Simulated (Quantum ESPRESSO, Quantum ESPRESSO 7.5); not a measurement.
# In2Se2, 1 layer: a series in biaxial strain

Aim: how the results for In2Se2, 1 layer change with biaxial strain.

Program: Quantum ESPRESSO 7.5. Level of theory: plane-wave DFT, PBE, GBRV ultrasoft pseudopotentials. Results are calculated unless marked as measured.

### 1. The starting structure

The cell holds 4 atoms: 2 Se and 2 In. Its edges and angles: a = 4.134 Å, b = 4.134 Å, c = 20.143 Å, α = 90.0°, β = 90.0°, γ = 120.0°. It derives from In2Se2. Vacuum lies along c.

Set-up: Cell and atoms are first relaxed; each strained cell is then held and the atoms relax in it. A periodic run with 15 Å of vacuum in the starting cell gives the vacuum levels, and bands follow along a path. The bands are repeated with spin-orbit coupling and fully relativistic files.

Members -2, -1, 0, 1 and 2 took the same steps and show in the table alone.

### 2. Variable-cell relaxation of the reference

What the set-up leaves free in this member is relaxed.

File ref.relax.in:

```
&control
  prefix = 'ref.relax'
  outdir = './out'
  pseudo_dir = './pseudo'
  nstep = 80
  forc_conv_thr = 0.0004
  calculation = 'vc-relax'
  etot_conv_thr = 1e-06
/
&system
  ibrav = 0
  nat = 4
  ntyp = 2
  ecutwfc = 50
  ecutrho = 250
  occupations = 'smearing'
  smearing = 'fd'
  degauss = 0.004
/
&electrons
  conv_thr = 1e-09
  mixing_beta = 0.4
  electron_maxstep = 120
  mixing_mode = 'plain'
/
&ions
/
&cell
  cell_dofree = '2Dxy'
  press_conv_thr = 0.3
/
ATOMIC_SPECIES
  Se  78.9710  se_pbe_v1.uspp.F.UPF
  In  114.8180  in_pbe_v1.4.uspp.F.UPF
CELL_PARAMETERS angstrom
  4.13400000000000 0.00000000000000 0.00000000000000
  -2.06700000000000 3.58014901924487 0.00000000000000
  0.00000000000000 0.00000000000000 20.14290946413444
ATOMIC_POSITIONS crystal
  Se  0.333333333300 0.666666666700 0.372339458376
  In  0.000000000000 0.000000000000 0.429503729214
  In  0.000000000000 0.000000000000 0.570496270786
  Se  0.333333333300 0.666666666700 0.627660541624
K_POINTS automatic
  12 12 1 0 0 0
```

Launch:

```
OMP_NUM_THREADS=1 mpirun -n 16 pw.x -nk 8 -in ref.relax.in > ref.relax.out
```

The log of the run:

```text
Program PWSCF v.7.5 starts
[citation notice left out]

     Parallel version (MPI & OpenMP), running on      16 processor cores
     Number of MPI processes:                16
     Threads/MPI process:                     1

     MPI processes distributed on     1 nodes
[...]
Current dimensions of program PWSCF are:
     Max number of different atomic species (ntypx) = 10
     Max number of k-points (npk) =  40000
     Max angular momentum in pseudopotentials (lmaxx) =  4
     Message from routine setup:
     using ibrav=0 with symmetry is DISCOURAGED, use correct ibrav instead

     K-points division:     npool     =       8
     R & G space division:  proc/nbgrp/npool/nimage =       2
     Subspace diagonalization in iterative solution of the eigenvalue problem:
     a serial algorithm will be used

     Parallelization info
     --------------------
     sticks:   dense  smooth     PW     G-vecs:    dense   smooth      PW
     Min         522     423    124                67181    48133    7474
     Max         523     424    129                67182    48152    7475
     Sum        1045     847    253               134363    96285   14949

     Using Slab Decomposition

     bravais-lattice index     =            0
     lattice parameter (alat)  =       7.8121  a.u.
     unit-cell volume          =    2011.8258 (a.u.)^3
     number of atoms/cell      =            4
     number of atomic types    =            2
     number of electrons       =        38.00
     number of Kohn-Sham states=           23
     kinetic-energy cutoff     =      50.0000  Ry
     charge density cutoff     =     250.0000  Ry
     scf convergence threshold =      1.0E-09
     mixing beta               =       0.4000
     number of iterations used =            8  plain     mixing
     energy convergence thresh.=      1.0E-06
     force convergence thresh. =      4.0E-04
     press convergence thresh. =      3.0E-01
     Exchange-correlation=  SLA  PW   PBX  PBC
                           (   1   4   3   4   0   0   0)
     nstep                     =           80

     celldm(1)=   7.812128  celldm(2)=   0.000000  celldm(3)=   0.000000
     celldm(4)=   0.000000  celldm(5)=   0.000000  celldm(6)=   0.000000

     crystal axes: (cart. coord. in units of alat)
               a(1) = (   1.000000   0.000000   0.000000 )
               a(2) = (  -0.500000   0.866025   0.000000 )
               a(3) = (   0.000000   0.000000   4.872499 )

     reciprocal axes: (cart. coord. in units 2 pi/alat)
               b(1) = (  1.000000  0.577350 -0.000000 )
               b(2) = (  0.000000  1.154701  0.000000 )
               b(3) = (  0.000000 -0.000000  0.205234 )

     PseudoPot. # 1 for Se read from file:
     ./pseudo/se_pbe_v1.uspp.F.UPF
     Pseudo is Ultrasoft + core correction, Zval =  6.0
     Generated by new atomic code, or converted to UPF format
     Using radial grid of  877 points,  6 beta functions with:
                l(1) =   0
                l(2) =   0
                l(3) =   1
                l(4) =   1
                l(5) =   2
                l(6) =   2
     Q(r) pseudized with  8 coefficients,  rinner =    1.300   1.300   1.300
                                                       1.300   1.300

     PseudoPot. # 2 for In read from file:
     ./pseudo/in_pbe_v1.4.uspp.F.UPF
     Pseudo is Ultrasoft + core correction, Zval = 13.0
     Generated by new atomic code, or converted to UPF format
     Using radial grid of  889 points,  6 beta functions with:
                l(1) =   0
                l(2) =   0
                l(3) =   1
                l(4) =   1
                l(5) =   2
                l(6) =   2
     Q(r) pseudized with  6 coefficients,  rinner =    1.400   1.400   1.400
                                                       1.400   1.400

     atomic species   valence    mass     pseudopotential
     Se                6.00    78.97100     Se( 1.00)
     In               13.00   114.81800     In( 1.00)

     12 Sym. Ops. (no inversion) found

   Cartesian axes

     site n.     atom                  positions (alat units)
         1        Se     tau(   1) = (  -0.0000000   0.5773503   1.8142235  )
         2        In     tau(   2) = (   0.0000000   0.0000000   2.0927563  )
         3        In     tau(   3) = (   0.0000000   0.0000000   2.7797423  )
         4        Se     tau(   4) = (  -0.0000000   0.5773503   3.0582751  )

     number of k points=    19  Fermi-Dirac smearing, width (Ry)=  0.0040
                       cart. coord. in units 2pi/alat
        k(    1) = (   0.0000000   0.0000000   0.0000000), wk =   0.0138889
        k(    2) = (   0.0000000   0.0962250   0.0000000), wk =   0.0833333
        k(    3) = (   0.0000000   0.1924501   0.0000000), wk =   0.0833333
        k(    4) = (   0.0000000   0.2886751   0.0000000), wk =   0.0833333
        k(    5) = (   0.0000000   0.3849002   0.0000000), wk =   0.0833333
        k(    6) = (   0.0000000   0.4811252   0.0000000), wk =   0.0833333
        k(    7) = (   0.0000000  -0.5773503   0.0000000), wk =   0.0416667
        k(    8) = (   0.0833333   0.1443376   0.0000000), wk =   0.0833333
        k(    9) = (   0.0833333   0.2405626   0.0000000), wk =   0.1666667
        k(   10) = (   0.0833333   0.3367877   0.0000000), wk =   0.1666667
[...]
k(   19) = (   0.3333333   0.5773503   0.0000000), wk =   0.0277778

     Dense  grid:   134363 G-vectors     FFT dimensions: (  40,  40, 192)

     Smooth grid:    96285 G-vectors     FFT dimensions: (  36,  36, 180)

     Estimated max dynamical RAM per process >      86.69 MB

     Estimated total dynamical RAM >       1.13 GB

     Initial potential from superposition of free atoms

     starting charge      34.9999, renormalised to      38.0000

     negative rho (up, down):  4.821E-04 0.000E+00
     Starting wfcs are   26 randomized atomic wfcs

     total cpu time spent up to now is        0.8 secs

     per-process dynamical memory:    70.7 Mb

     Self-consistent Calculation

     iteration #  1     ecut=    50.00 Ry     beta= 0.40
     Davidson diagonalization with overlap
     ethr =  1.00E-02,  avg # of iterations =  3.1

     negative rho (up, down):  4.161E-04 0.000E+00

     total cpu time spent up to now is        1.8 secs

     total energy              =    -353.51156193 Ry
     estimated scf accuracy    <       3.87177234 Ry

     iteration #  2     ecut=    50.00 Ry     beta= 0.40
[...]
negative rho (up, down):  4.657E-04 0.000E+00

[...]
0.00000000  -0.00000000   0.00004123            0.00       -0.00        6.06

     Energy error            =      1.6E-03 Ry
     Gradient error          =      1.6E-02 Ry/Bohr
     Cell gradient error     =      1.2E+00 kbar

     number of scf cycles    =   2
     number of bfgs steps    =   1

     enthalpy           old  =    -354.3130449847 Ry
     enthalpy           new  =    -354.3146736443 Ry

     CASE: enthalpy          _new < enthalpy          _old

     new trust radius        =       0.0246781874 bohr
     new conv_thr            =       0.0000000004 Ry

     new unit-cell volume =   2015.55550 a.u.^3 (   298.67451 Ang^3 )
     density =      2.15482 g/cm^3

CELL_PARAMETERS (angstrom)
   4.137830193  -0.000000000   0.000000000
  -2.068915096   3.583466064   0.000000000
   0.000000000   0.000000000  20.142909464

ATOMIC_POSITIONS (crystal)
Se               0.3333333333        0.6666666667        0.3711327254
In              -0.0000000000       -0.0000000000        0.4306307036
In              -0.0000000000       -0.0000000000        0.5693692964
Se               0.3333333333        0.6666666667        0.6288672746

[...]
NEW-OLD atomic charge density approx. for the potential
     New effective cutoffs (rho, wfc):  249.74   49.99

     negative rho (up, down):  5.865E-04 0.000E+00

     total cpu time spent up to now is       19.3 secs

     per-process dynamical memory:    81.2 Mb

     Self-consistent Calculation

     iteration #  1     ecut=    50.00 Ry     beta= 0.40
     Davidson diagonalization with overlap
     ethr =  1.00E-06,  avg # of iterations =  7.1

     negative rho (up, down):  5.896E-04 0.000E+00

     total cpu time spent up to now is       20.9 secs

     total energy              =    -354.31548146 Ry
     estimated scf accuracy    <       0.00049023 Ry

[...]
iteration #  8     ecut=    50.00 Ry     beta= 0.40
[...]
negative rho (up, down):  5.962E-04 0.000E+00

[...]
End of self-consistent calculation

[...]
the Fermi energy is    -0.6362 ev

!    total energy              =    -354.31568291 Ry
     estimated scf accuracy    <          1.0E-10 Ry
     smearing contrib. (-TS)   =      -0.00000032 Ry
     internal energy E=F+TS    =    -354.31568259 Ry

     The total energy is F=E-TS. E is the sum of the following terms:
     one-electron contribution =   -1085.25121742 Ry
     hartree contribution      =     557.47636118 Ry
     xc contribution           =    -134.94260145 Ry
     ewald contribution        =     308.40177510 Ry

     convergence has been achieved in   8 iterations

     negative rho (up, down):  5.962E-04 0.000E+00

     Forces acting on atoms (cartesian axes, Ry/au):

     atom    1 type  1   force =     0.00000000    0.00000000   -0.01063996
     atom    2 type  2   force =     0.00000000    0.00000000    0.00391150
     atom    3 type  2   force =     0.00000000    0.00000000   -0.00391150
     atom    4 type  1   force =     0.00000000    0.00000000    0.01063996

     Total force =     0.016032     Total SCF correction =     0.000057

     Computing stress (Cartesian axis) and pressure

     negative rho (up, down):  5.962E-04 0.000E+00
          total   stress  (Ry/bohr**3)                   (kbar)     P=        1.38
  -0.00000594  -0.00000000   0.00000000           -0.87       -0.00        0.00
  -0.00000000  -0.00000594   0.00000000           -0.00       -0.87        0.00
  -0.00000000  -0.00000000   0.00003996           -0.00       -0.00        5.88

     Energy error            =      1.0E-03 Ry
     Gradient error          =      1.1E-02 Ry/Bohr
     Cell gradient error     =      8.7E-01 kbar

     number of scf cycles    =   3
     number of bfgs steps    =   2

     enthalpy           old  =    -354.3146736443 Ry
     enthalpy           new  =    -354.3156829108 Ry

     CASE: enthalpy          _new < enthalpy          _old

     new trust radius        =       0.0330514529 bohr
     new conv_thr            =       0.0000000003 Ry

     new unit-cell volume =   2015.10155 a.u.^3 (   298.60724 Ang^3 )
     density =      2.15530 g/cm^3

CELL_PARAMETERS (angstrom)
   4.137364195  -0.000000000   0.000000000
  -2.068682098   3.583062498   0.000000000
   0.000000000   0.000000000  20.142909464

ATOMIC_POSITIONS (crystal)
Se               0.3333333333        0.6666666667        0.3702644260
In              -0.0000000000       -0.0000000000        0.4311026990
In              -0.0000000000       -0.0000000000        0.5688973010
Se               0.3333333333        0.6666666667        0.6297355740

[...]
NEW-OLD atomic charge density approx. for the potential
     New effective cutoffs (rho, wfc):  249.75   49.99

     negative rho (up, down):  5.964E-04 0.000E+00

     total cpu time spent up to now is       27.6 secs

     per-process dynamical memory:    81.2 Mb

[...]
!    total energy              =    -354.31617215 Ry
[...]
Total force =     0.010292     Total SCF correction =     0.000034
[...]
number of bfgs steps    =   3
[...]
new trust radius        =       0.0143389482 bohr
[...]
!    total energy              =    -354.31634070 Ry
[...]
Total force =     0.010518     Total SCF correction =     0.000039
[...]
number of bfgs steps    =   4
[...]
WARNING: bfgs curvature condition failed, Theta= 0.978
     new trust radius        =       0.0157728430 bohr
[...]
!    total energy              =    -354.31655346 Ry
[...]
Total force =     0.010065     Total SCF correction =     0.000012
[...]
number of bfgs steps    =   5
[...]
new trust radius        =       0.0236592645 bohr
[...]
!    total energy              =    -354.31686984 Ry
[...]
Total force =     0.008583     Total SCF correction =     0.000039
[...]
number of bfgs steps    =   6
[...]
new trust radius        =       0.0354888967 bohr
[...]
!    total energy              =    -354.31725620 Ry
[...]
Total force =     0.005610     Total SCF correction =     0.000038
[...]
number of bfgs steps    =   7
[...]
new trust radius        =       0.0532333451 bohr
[...]
!    total energy              =    -354.31753874 Ry
[...]
Total force =     0.002097     Total SCF correction =     0.000030
[...]
number of bfgs steps    =   8
[...]
new trust radius        =       0.0071641500 bohr
[...]
!    total energy              =    -354.31756059 Ry
[...]
Total force =     0.001960     Total SCF correction =     0.000007
[...]
number of bfgs steps    =   9
[...]
new trust radius        =       0.0078805650 bohr
[...]
Self-consistent Calculation

     iteration #  1     ecut=    50.00 Ry     beta= 0.40
     Davidson diagonalization with overlap
     ethr =  1.00E-06,  avg # of iterations =  3.0

     Threshold (ethr) on eigenvalues was too large:
     Diagonalizing with lowered threshold

     Davidson diagonalization with overlap
     ethr =  1.06E-08,  avg # of iterations =  3.7

     negative rho (up, down):  4.609E-04 0.000E+00

     total cpu time spent up to now is       86.0 secs

     total energy              =    -354.31758306 Ry
     estimated scf accuracy    <       0.00000430 Ry

[...]
iteration #  7     ecut=    50.00 Ry     beta= 0.40
[...]
negative rho (up, down):  4.568E-04 0
[key lines of the parts left out:]
total energy              =    -354.31758470 Ry
the Fermi energy is    -0.5463 ev
```

Wall time 2.4 min (16 MPI ranks of Arm Neoverse V2, shared host); peak memory 1.8 GiB; 38 min of CPU time.

Step by step:

```csv
step,energy less that of the first step (eV),largest force (eV/Å),volume (Å³)
1,0.0000,0.5768,298.12
2,-0.0222,0.4108,298.47
3,-0.0359,0.2736,298.67
4,-0.0425,0.1409,298.61
5,-0.0448,0.1698,298.29
6,-0.0477,0.1724,297.81
7,-0.0520,0.1528,296.95
8,-0.0573,0.1020,295.48
9,-0.0611,0.0378,292.96
10,-0.0614,0.0297,292.49
11,-0.0618,0.0417,291.97
12,-0.0622,0.0554,291.20
13,-0.0624,0.0428,290.67
14,-0.0625,0.0137,290.41
15,-0.0625,0.0021,290.45
16,-0.0625,0.0001,290.48
17,-0.0620,0.0001,290.48
```

```csv
cell as run,before,after,change
a (Å),4.134,4.081,-1.3 %
b (Å),4.134,4.081,-1.3 %
```

The atoms that moved most (Å, along periodic axes as changes of fractional coordinates times the final cell, across vacuum about the mean position):

```csv
atom,dx,dy,dz,length
Se1,0.000,0.000,-0.117,0.117
Se4,0.000,0.000,0.117,0.117
In2,0.000,0.000,0.008,0.008
In3,0.000,0.000,-0.008,0.008
```

 The last row is no step: it is a fresh SCF in the final cell with a new plane-wave basis, +1 meV from the row before.

This step gave:

* free energy: -4820.7365 eV
* Fermi energy: -0.5018 eV

(Part 1 of 9 ends here.)

[Logs are printed without paths, hosts, clocks, repeated set-up lines and the standing remarks that a program may print on its own settings, such as how far it seeks lower states.]

[Hosts, paths, dates, database ids (printed as entryN), source tags and the programs' standing remarks are cut or masked in the printed files.]

[Maps of the electrostatic potential energy from the unnamed code leave out the sawtooth potential of an applied field or a dipole correction, so their vacuum need not be flat; planar profiles and work functions include it.]
